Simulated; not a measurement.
The structure comes from a relaxation in the same program, started in the CsCl type, and has space group Pm-3m. Whether it is a known phase or the ground state wasn't checked.

A run on CaS: DFT, PBE, all-electron LAPW, scalar-relativistic. The input:

```yaml
crystal:
  lattice:
    - [3.4876240965, 0.0, 0.0]
    - [0.0, 3.4876240965, 0.0]
    - [0.0, 0.0, 3.4876240965]
  atoms:
    - { symbol: Ca, position: [0.0, 0.0, 0.0] }
    - { symbol: S, position: [0.5, 0.5, 0.5] }
kpoints:
  mp_grid: { grid: [11, 11, 11] }
scf:
  occupations: { method: fermi_dirac, width: 0.05 }
hamiltonian:
  xc: pbe
  pseudopotentials:
    kind: all_electron
    lapw: { basis_error: 0.001, muffin_tin_radii: { S: 1.631, Ca: 1.631 } }
output:
  forces: true
  stress: true
  eigenvalues: true
```

Problem. Is the run sound, and if not, why?

Solution. No. The input was rejected before any iteration. The typed spheres overlap: twice 1.631 Å exceeds the shortest distance, 3.020 Å; smaller radii, or none typed, cure it. It says:
```
Error: `kind: all_electron` solves this crystal on LAPW (the input types lapw, or this build lists no dataset of some species for it), and no LAPW basis is found for it: the given muffin-tin radii of S and Ca, or the smallest supported ones, add up to 3.262 Å, and 3.020 Å are free between these atoms; give smaller radii, or leave one out; where each species has a listed dataset, leave lapw and dirac_shells out and run without spin–orbit coupling, or set another kind (and leave the keys of all_electron out)
```

Cost: the run behind this (2 atoms in its input) lasted 0.08 s of wall time on one thread (processor not recorded). The program was a development build.
